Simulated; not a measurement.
Method: r2SCAN, collinear spin; PAW, plane waves to 500 eV, 6×6×6 Γ-centred mesh, fermi-dirac occupations (width 0.0258 eV), atoms fixed.

Computed maps in the lattice plane spanned by b (left to right, 3.95 Å, 12 points from zero) and c (bottom to top, 3.95 Å, 12 points from zero), 90° apart, at height 0.000 along a. The fields are smooth PAW ones with compensation charges, not the true ones near nuclei.

Valence density. Digits on a logarithmic scale: 0 up to 0.03 e/Å³, each further digit a factor of 1.6, 9 from 1.3 e/Å³ up:
```
999689998699
996568986569
765445654456
986433333468
998532223589
999632123699
998532223589
986433333468
765445654456
996568986569
999689998699
999799999799
```

Spin density. Ten even steps from '0' (-0.14 e/Å³) to '9' (8.24 e/Å³):
```
420000000002
000000000000
000000000000
000000000000
000000000000
000000000000
000000000000
000000000000
000000000000
000000000000
420000000002
940000000004
```

Q: The cell is LaMnO₃. Which atoms lie within 0.2 Å of this plane, and where (fractions of b and c)?

A: Mn at (0.00, 0.00), O at (0.50, 0.00), O at (0.00, 0.50). The whole cell:
```
Mn O La
1.0
     3.95183    0.00000    0.00000
     0.00000    3.95183    0.00000
     0.00000    0.00000    3.95183
Mn O La
1 3 1
Cartesian
  0.0000 0.0000 0.0000
  1.9759 0.0000 0.0000
  0.0000 1.9759 0.0000
  0.0000 0.0000 1.9759
  1.9759 1.9759 1.9759
```

Magnetic state (reached from a saved solution, and it need not be the lowest): Mn1 up.

Origin: a known structure type with other elements, at an estimated volume, so it need not be a known compound.

The run behind this (5 atoms in its input) needed 55 s of wall time on one thread (processor not recorded). The program was a development build.
